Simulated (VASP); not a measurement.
**AlAs in VASP: one cell, several levels of theory**

What does VASP give for AlAs (zincblende), under -1.0 % strain along z alone, the cell held fixed? Runs: PBE, r2SCAN.

The runs shown are made with VASP 6.6.1. PAW datasets, plane waves. Spin-unpolarised throughout; all numbers are computed.

### Step 1. The structure to begin with

The cell comes from an earlier relaxation with r2SCAN in another program, then strained, with the atoms relaxed again.

The symmetry is I-4m2 (No. 119, tetragonal); a = 4.015 Å, c = 5.621 Å in the conventional setting, 22.65 Å³ an atom. Near Al stand 4 As at 2.45 Å; near As stand 4 Al at 2.45 Å.

As a file:

```cif
data_structure
_symmetry_space_group_name_H-M 'I-4m2'
_symmetry_Int_Tables_number 119
_cell_length_a 4.0148
_cell_length_b 4.0148
_cell_length_c 5.6211
_cell_angle_alpha 90.000
_cell_angle_beta 90.000
_cell_angle_gamma 90.000
_cell_volume 90.61
loop_
_atom_site_label
_atom_site_type_symbol
_atom_site_symmetry_multiplicity
_atom_site_Wyckoff_symbol
_atom_site_fract_x
_atom_site_fract_y
_atom_site_fract_z
_atom_site_occupancy
Al1 Al 2 a 0.00000 0.00000 0.00000 1
As1 As 2 c 0.00000 0.50000 0.25000 1
```

### Step 2. Single point with PBE

File INCAR:

```
ENCUT = 520.000000
SIGMA = 0.020000
EDIFF = 1.00e-07
GGA = PE
PREC = Accurate
IBRION = -1
ISIF = 2
ISMEAR = -1
NBANDS = 11
NELM = 120
NSW = 0
LASPH = .TRUE.
LCHARG = .FALSE.
LWAVE = .FALSE.
LREAL = .FALSE.
```

File KPOINTS:

```
KPOINTS created by Atomic Simulation Environment
0
Gamma
8 8 8
0 0 0
```

File KPOINTS_OPT:

```
special points
6
Reciprocal
0.0000000000 0.0000000000 0.0000000000 1
-0.5000000000 -0.5000000000 0.0000000000 1
-0.3750000000 -0.3750000000 0.2500000000 1
-0.3750000000 0.0000000000 0.3750000000 1
0.0000000000 0.0000000000 0.5000000000 1
-0.5000000000 -0.2500000000 0.2500000000 1
```

File POSCAR:

```
Al As
 1.0000000000000000
     0.0000000000000000    2.8389246376999999    2.8105353913000002
     2.8389246376999999    0.0000000000000000    2.8105353913000002
     2.8389246376999999    2.8389246376999999    0.0000000000000000
 Al  As
   1   1
Cartesian
  0.0000000000000000  0.0000000000000000  0.0000000000000000
  1.4194623188499997  1.4194623188499997  1.4052676956500001
```

The run uses the recommended PBE PAW datasets (8 valence electrons a neutral cell).

Run with:

```console
$ mpirun -np 1 vasp_std
```

Printed to the terminal (iteration lines stand in OSZICAR):

```text
POSCAR found type information on POSCAR AlAs
 POSCAR found :  2 types and       2 ions
 LDA part: xc-table for (Slater+PW92), standard interpolation
 POSCAR, INCAR and KPOINTS ok, starting setup
 FFT: planning ... GRIDC
 FFT: planning ... GRID_SOFT
 FFT: planning ... GRID
 WAVECAR not read
 entering main loop
 Start KPOINTS_OPT (optional k-point list driver)
k-point batch [1-6\6]
```

OSZICAR:

```text
N       E                     dE             d eps       ncg     rms          rms(c)
DAV:   1     0.143130153113E+02    0.14313E+02   -0.29322E+03  1298   0.541E+02
DAV:   2    -0.850695778723E+01   -0.22820E+02   -0.21984E+02  1680   0.886E+01
DAV:   3    -0.958654780762E+01   -0.10796E+01   -0.10770E+01  1651   0.187E+01
DAV:   4    -0.959510980393E+01   -0.85620E-02   -0.85613E-02  1527   0.196E+00
DAV:   5    -0.959526004807E+01   -0.15024E-03   -0.15024E-03  1619   0.260E-01    0.323E+00
DAV:   6    -0.940488556039E+01    0.19037E+00   -0.33312E-01  1433   0.209E+00    0.187E+00
DAV:   7    -0.937125443842E+01    0.33631E-01   -0.16862E-01  1484   0.161E+00    0.681E-01
DAV:   8    -0.937183091852E+01   -0.57648E-03   -0.11183E-02  1430   0.496E-01    0.108E-01
DAV:   9    -0.937194533677E+01   -0.11442E-03   -0.40410E-04  1562   0.116E-01    0.605E-02
DAV:  10    -0.937207453286E+01   -0.12920E-03   -0.17214E-04  1448   0.704E-02    0.682E-03
DAV:  11    -0.937207820869E+01   -0.36758E-05   -0.19526E-05  1557   0.191E-02    0.589E-03
DAV:  12    -0.937207806797E+01    0.14072E-06   -0.19828E-06  1518   0.677E-03    0.163E-03
DAV:  13    -0.937207825251E+01   -0.18454E-06   -0.18931E-07  1550   0.227E-03    0.153E-03
DAV:  14    -0.937207824516E+01    0.73529E-08   -0.33042E-08   833   0.785E-04
   1 F= -.93720782E+01 E0= -.93720782E+01  d E =-.149654E-11
       N       E                     dE             ncg
DAV:   1     0.853552864650E+03   -0.13235E+04      132
DAV:   2     0.720276308226E+03   -0.13328E+03      191
DAV:   3     0.715445168285E+03   -0.48311E+01      178
DAV:   4     0.715409870680E+03   -0.35298E-01      159
DAV:   5     0.715409253770E+03   -0.61691E-03      175
DAV:   6     0.715409239880E+03   -0.13890E-04      156
DAV:   7     0.715409239411E+03   -0.46953E-06      177
DAV:   8     0.715409239394E+03   -0.16460E-07      143
```

The lines after F= are the extra pass for the points of KPOINTS_OPT, at fixed density; their E is not a total energy.

Parts of OUTCAR:

```text
k-points           NKPTS =     59   k-points in BZ     NKDIM =     59   number of bands    NBANDS=     11

   NELECT =       8.0000    total number of electrons

   dimension x,y,z NGX =    30 NGY =   30 NGZ =   30
   dimension x,y,z NGXF=    60 NGYF=   60 NGZF=   60

  energy-cutoff  :      520.00
  volume of cell :       45.30
      direct lattice vectors                 reciprocal lattice vectors
     0.000000000  2.838924638  2.810535391    -0.176123027  0.176123027  0.177902047
     2.838924638  0.000000000  2.810535391     0.176123027 -0.176123027  0.177902047
     2.838924638  2.838924638  0.000000000     0.176123027  0.176123027 -0.177902047

 k-points in reciprocal lattice and weights: KPOINTS created by Atomic Simulation Env
   0.00000000  0.00000000  0.00000000       0.002
   0.12500000  0.00000000  0.00000000       0.016
   0.25000000  0.00000000  0.00000000       0.016
   0.37500000 -0.00000000  0.00000000       0.016
   0.50000000  0.00000000  0.00000000       0.008
   0.12500000  0.12500000  0.00000000       0.004
   0.25000000  0.12500000  0.00000000       0.016
   0.37500000  0.12500000  0.00000000       0.016
[... 51 more k-points ...]

 E-fermi :   4.3517

 k-point     1 :       0.0000    0.0000    0.0000
  band No.  band energies     occupation
      1      -7.9722      2.00000
      2       3.8822      2.00000
      3       3.8822      2.00000
      4       3.9308      2.00000
      5       5.9669      0.00000
      6       8.1770      0.00000
      7       8.1930      0.00000
      8       8.1930      0.00000
      9      12.7746      0.00000
     10      12.8205      0.00000
     11      13.0013      0.00000

 k-point     2 :       0.1250    0.0000    0.0000
  band No.  band energies     occupation
      1      -7.8190      2.00000
      2       2.4723      2.00000
      3       3.7162      2.00000
      4       3.7580      2.00000
      5       6.7059      0.00000
      6       8.4623      0.00000
      7       8.4728      0.00000
      8       8.6039      0.00000
      9      12.2404      0.00000
     10      12.3748      0.00000
     11      13.4952      0.00000

 k-point     3 :       0.2500    0.0000    0.0000
  band No.  band energies     occupation
      1      -7.3937      2.00000
      2       0.5111      2.00000
      3       3.3888      2.00000
      4       3.4486      2.00000
      5       6.5199      0.00000
      6       8.7928      0.00000
      7       8.8298      0.00000
      8      10.3603      0.00000
      9      12.1873      0.00000
     10      12.2240      0.00000
     11      13.3042      0.00000

 k-point     4 :       0.3750   -0.0000    0.0000
  band No.  band energies     occupation
      1      -6.8431      2.00000
      2      -1.0406      2.00000
      3       3.1271      2.00000
      4       3.2020      2.00000
      5       6.1736      0.00000
      6       8.6588      0.00000
      7       8.7350      0.00000
      8      11.6182      0.00000
      9      13.4610      0.00000
     10      13.5321      0.00000
     11      13.6710      0.00000

 k-point     5 :       0.5000    0.0000    0.0000
  band No.  band energies     occupation
      1      -6.5486      2.00000
      2      -1.6782      2.00000
      3       3.0319      2.00000
      4       3.1124      2.00000
      5       6.0434      0.00000
      6       8.5386      0.00000
      7       8.6222      0.00000
      8      11.6518      0.00000
      9      15.0846      0.00000
     10      15.4340      0.00000
     11      15.5104      0.00000

 k-point     6 :       0.1250    0.1250    0.0000
  band No.  band energies     occupation
      1      -7.7651      2.00000
      2       2.5461      2.00000
      3       3.3758      2.00000
      4       3.3758      2.00000
      5       7.3803      0.00000
      6       7.5290      0.00000
      7       9.0043      0.00000
      8       9.0043      0.00000
      9      11.3828      0.00000
     10      13.0985      0.00000
     11      13.8949      0.00000

 k-point     7 :       0.2500    0.1250    0.0000
  band No.  band energies     occupation
      1      -7.4261      2.00000
      2       1.0251      2.00000
      3       2.9831      2.00000
      4       3.0565      2.00000
      5       7.2258      0.00000
      6       8.0415      0.00000
      7       9.5792      0.00000
      8       9.6011      0.00000
      9      11.5115      0.00000
     10      13.1885      0.00000
     11      14.5588      0.00000

[... the tables of k-points 8 to 59 left out ...]

  Total        0.7557607      0.7557607      0.9053687      0.0000000      0.0000000      0.0000000
  in kB       26.7281010     26.7281010     32.0191098      0.0000000      0.0000000      0.0000000
  external PRESSURE =      28.4917706 kB  Pullay stress =       0.0000000 kB

 POSITION                                       TOTAL-FORCE (eV/Angst)
 -----------------------------------------------------------------------------------
      0.00000      0.00000      0.00000        -0.000000     -0.000000     -0.000000
      1.41946      1.41946      1.40527         0.000000      0.000000      0.000000
 -----------------------------------------------------------------------------------
    total drift:                               -0.000000     -0.000000     -0.000000

  FREE ENERGIE OF THE ION-ELECTRON SYSTEM (eV)
  ---------------------------------------------------
  free  energy   TOTEN  =        -9.3720782452 eV

  energy  without entropy=       -9.3720782452  energy(sigma->0) =       -9.37207825
```

It took 23 s on 1 MPI rank of Intel Xeon Platinum 8488C, shared host; peak memory 0.18 GiB.

The levels at the points of KPOINTS_OPT are read from vasprun.xml.

Band energies at the special points (eV, zero at the top of v, the last band that the electrons fill by count):

```csv
point,v−1,v,c,c+1
Γ,-0.05,0.00,2.04,4.25
X,-2.25,-2.25,1.37,2.20
U,-3.45,-1.88,2.16,4.86
K,-3.45,-1.81,2.23,4.98
L,-0.90,-0.82,2.11,4.61
W,-3.21,-2.86,4.26,5.57
```

PBE gives an indirect gap of 1.37 eV, from Γ to X; the least direct gap is 2.04 eV. The pressure is 2.85 GPa; the forces vanish within 0.01 eV/Å.

### Step 3. r2SCAN at this geometry

File INCAR:

```
ENCUT = 520.000000
SIGMA = 0.010000
EDIFF = 1.00e-07
ALGO = Normal
METAGGA = R2SCAN
PREC = Accurate
IBRION = -1
ISIF = 2
ISMEAR = 0
NBANDS = 11
NELM = 120
NSW = 0
LASPH = .TRUE.
LCHARG = .FALSE.
LWAVE = .FALSE.
LREAL = .FALSE.
```

KPOINTS is that of step 2.

KPOINTS_OPT is that of step 2.

POSCAR is that of step 2.

Run with:

```console
$ mpirun -np 1 vasp_std
```

Standard output, without the iteration lines:

```text
POSCAR found type information on POSCAR AlAs
 POSCAR found :  2 types and       2 ions
 -----------------------------------------------------------------------------
|                                                                             |
|                                                                             |
|     You enforced a specific xc type in the INCAR file but a different       |
|     I HOPE YOU KNOW WHAT YOU ARE DOING!                                     |
|                                                                             |
 -----------------------------------------------------------------------------

 LDA part: xc-table for (None), standard interpolation
 POSCAR, INCAR and KPOINTS ok, starting setup
 FFT: planning ... GRIDC
 FFT: planning ... GRID_SOFT
 FFT: planning ... GRID
 WAVECAR not read
 entering main loop
 Start KPOINTS_OPT (optional k-point list driver)
k-point batch [1-6\6]
```

OSZICAR:

```text
N       E                     dE             d eps       ncg     rms          rms(c)
DAV:   1     0.103460657249E+01    0.10346E+01   -0.30327E+03  1298   0.559E+02
DAV:   2    -0.227994330605E+02   -0.23834E+02   -0.22972E+02  1672   0.919E+01
DAV:   3    -0.239260569630E+02   -0.11266E+01   -0.11238E+01  1626   0.195E+01
DAV:   4    -0.239349103364E+02   -0.88534E-02   -0.88526E-02  1522   0.205E+00
DAV:   5    -0.239350742024E+02   -0.16387E-03   -0.16386E-03  1629   0.279E-01    0.437E+00
DAV:   6    -0.226847904224E+02    0.12503E+01   -0.63333E-01  1433   0.354E+00    0.254E+00
DAV:   7    -0.226877657897E+02   -0.29754E-02   -0.18350E-01  1421   0.199E+00    0.104E+00
DAV:   8    -0.226939397954E+02   -0.61740E-02   -0.11762E-02  1609   0.679E-01    0.191E-01
DAV:   9    -0.226937993903E+02    0.14041E-03   -0.13634E-03  1532   0.161E-01    0.131E-01
DAV:  10    -0.226938400331E+02   -0.40643E-04   -0.12680E-04  1517   0.862E-02    0.415E-02
DAV:  11    -0.226938369324E+02    0.31007E-05   -0.95391E-06  1484   0.149E-02    0.206E-02
DAV:  12    -0.226938380226E+02   -0.10903E-05   -0.46473E-06  1523   0.897E-03    0.418E-03
DAV:  13    -0.226938382680E+02   -0.24540E-06   -0.71946E-07  1436   0.357E-03    0.660E-04
DAV:  14    -0.226938381888E+02    0.79186E-07   -0.24208E-08   817   0.985E-04
   1 F= -.22693838E+02 E0= -.22693838E+02  d E =-.367243E-16
       N       E                     dE             ncg
DAV:   1     0.843995661133E+03   -0.13331E+04      132
DAV:   2     0.702884057553E+03   -0.14111E+03      191
DAV:   3     0.697887275451E+03   -0.49968E+01      178
DAV:   4     0.697849439682E+03   -0.37836E-01      156
DAV:   5     0.697848698171E+03   -0.74151E-03      164
DAV:   6     0.697848674237E+03   -0.23934E-04      156
DAV:   7     0.697848673376E+03   -0.86116E-06      172
DAV:   8     0.697848673345E+03   -0.31028E-07      145
```

Parts of OUTCAR:

```text
k-points           NKPTS =     59   k-points in BZ     NKDIM =     59   number of bands    NBANDS=     11

   NELECT =       8.0000    total number of electrons

   dimension x,y,z NGX =    30 NGY =   30 NGZ =   30
   dimension x,y,z NGXF=    60 NGYF=   60 NGZF=   60

  energy-cutoff  :      520.00
  volume of cell :       45.30
      direct lattice vectors                 reciprocal lattice vectors
     0.000000000  2.838924638  2.810535391    -0.176123027  0.176123027  0.177902047
     2.838924638  0.000000000  2.810535391     0.176123027 -0.176123027  0.177902047
     2.838924638  2.838924638  0.000000000     0.176123027  0.176123027 -0.177902047

 k-points in reciprocal lattice and weights: KPOINTS created by Atomic Simulation Env
   0.00000000  0.00000000  0.00000000       0.002
   0.12500000  0.00000000  0.00000000       0.016
   0.25000000  0.00000000  0.00000000       0.016
   0.37500000 -0.00000000  0.00000000       0.016
   0.50000000  0.00000000  0.00000000       0.008
   0.12500000  0.12500000  0.00000000       0.004
   0.25000000  0.12500000  0.00000000       0.016
   0.37500000  0.12500000  0.00000000       0.016
[... 51 more k-points ...]

 E-fermi :   3.7593

 k-point     1 :       0.0000    0.0000    0.0000
  band No.  band energies     occupation
      1      -8.6513      2.00000
      2       3.6570      2.00000
      3       3.6570      2.00000
      4       3.7079      2.00000
      5       6.3900      0.00000
      6       8.3758      0.00000
      7       8.3933      0.00000
      8       8.3933      0.00000
      9      13.1029      0.00000
     10      13.2892      0.00000
     11      13.4272      0.00000

 k-point     2 :       0.1250    0.0000    0.0000
  band No.  band energies     occupation
      1      -8.4909      2.00000
      2       2.2858      2.00000
      3       3.4880      2.00000
      4       3.5319      2.00000
      5       7.0509      0.00000
      6       8.6743      0.00000
      7       8.6845      0.00000
      8       8.8642      0.00000
      9      12.5378      0.00000
     10      12.6774      0.00000
     11      14.1398      0.00000

 k-point     3 :       0.2500    0.0000    0.0000
  band No.  band energies     occupation
      1      -8.0457      2.00000
      2       0.2590      2.00000
      3       3.1512      2.00000
      4       3.2139      2.00000
      5       6.8178      0.00000
      6       9.0140      0.00000
      7       9.0528      0.00000
      8      10.7525      0.00000
      9      12.5107      0.00000
     10      12.5472      0.00000
     11      13.8577      0.00000

 k-point     4 :       0.3750   -0.0000    0.0000
  band No.  band energies     occupation
      1      -7.4701      2.00000
      2      -1.3608      2.00000
      3       2.8795      2.00000
      4       2.9580      2.00000
      5       6.4600      0.00000
      6       8.8659      0.00000
      7       8.9452      0.00000
      8      12.0448      0.00000
      9      13.8796      0.00000
     10      13.9457      0.00000
     11      14.2609      0.00000

 k-point     5 :       0.5000    0.0000    0.0000
  band No.  band energies     occupation
      1      -7.1627      2.00000
      2      -2.0269      2.00000
      3       2.7802      2.00000
      4       2.8646      2.00000
      5       6.3267      0.00000
      6       8.7380      0.00000
      7       8.8247      0.00000
      8      12.0794      0.00000
      9      15.7357      0.00000
     10      16.0047      0.00000
     11      16.0912      0.00000

 k-point     6 :       0.1250    0.1250    0.0000
  band No.  band energies     occupation
      1      -8.4344      2.00000
      2       2.3860      2.00000
      3       3.1421      2.00000
      4       3.1421      2.00000
      5       7.6893      0.00000
      6       7.7753      0.00000
      7       9.2369      0.00000
      8       9.2369      0.00000
      9      11.6851      0.00000
     10      13.3983      0.00000
     11      14.5562      0.00000

 k-point     7 :       0.2500    0.1250    0.0000
  band No.  band energies     occupation
      1      -8.0794      2.00000
      2       0.8023      2.00000
      3       2.7375      2.00000
      4       2.8335      2.00000
      5       7.4501      0.00000
      6       8.3419      0.00000
      7       9.8381      0.00000
      8       9.8609      0.00000
      9      11.8915      0.00000
     10      13.5312      0.00000
     11      15.1556      0.00000

[... the tables of k-points 8 to 59 left out ...]

  Total        0.1531079      0.1531079      0.3239771      0.0000000      0.0000000     -0.0000000
  in kB        5.4147870      5.4147870     11.4577162      0.0000000      0.0000000     -0.0000000
  external PRESSURE =       7.4290967 kB  Pullay stress =       0.0000000 kB

 POSITION                                       TOTAL-FORCE (eV/Angst)
 -----------------------------------------------------------------------------------
      0.00000      0.00000      0.00000         0.000000      0.000000     -0.000000
      1.41946      1.41946      1.40527        -0.000000     -0.000000      0.000000
 -----------------------------------------------------------------------------------
    total drift:                               -0.000002     -0.000002     -0.000001

  FREE ENERGIE OF THE ION-ELECTRON SYSTEM (eV)
  ---------------------------------------------------
  free  energy   TOTEN  =       -22.6938381888 eV

  energy  without entropy=      -22.6938381888  energy(sigma->0) =      -22.69383819
```

Run time: 85 s. Hardware: 1 MPI rank of Intel Xeon Platinum 8488C, shared host; peak memory 0.19 GiB.

The levels at the points of KPOINTS_OPT are read from vasprun.xml.

Band energies at the special points (eV, zero at the top of v, the last band that the electrons fill by count):

```csv
point,v−1,v,c,c+1
Γ,-0.05,0.00,2.68,4.67
X,-2.33,-2.33,1.72,2.59
U,-3.53,-1.94,2.54,5.32
K,-3.53,-1.87,2.62,5.45
L,-0.93,-0.84,2.62,5.03
W,-3.30,-2.91,4.65,6.10
```

The r2SCAN gap is 1.72 eV and indirect (Γ to X), with 2.68 eV as the least direct one. The pressure is 0.74 GPa; the forces vanish within 0.01 eV/Å.

### Step 4. Summary

| level | gap (eV) | pressure (GPa) |
| --- | --- | --- |
| PBE | 1.37 | 2.85 |
| r2SCAN | 1.72 | 0.74 |

In words: The gap spans 1.37 eV (PBE) to 1.72 eV (r2SCAN). The pressure is highest with PBE (2.8 GPa) and lowest with r2SCAN (0.7 GPa), which orders the cells that they would relax to.
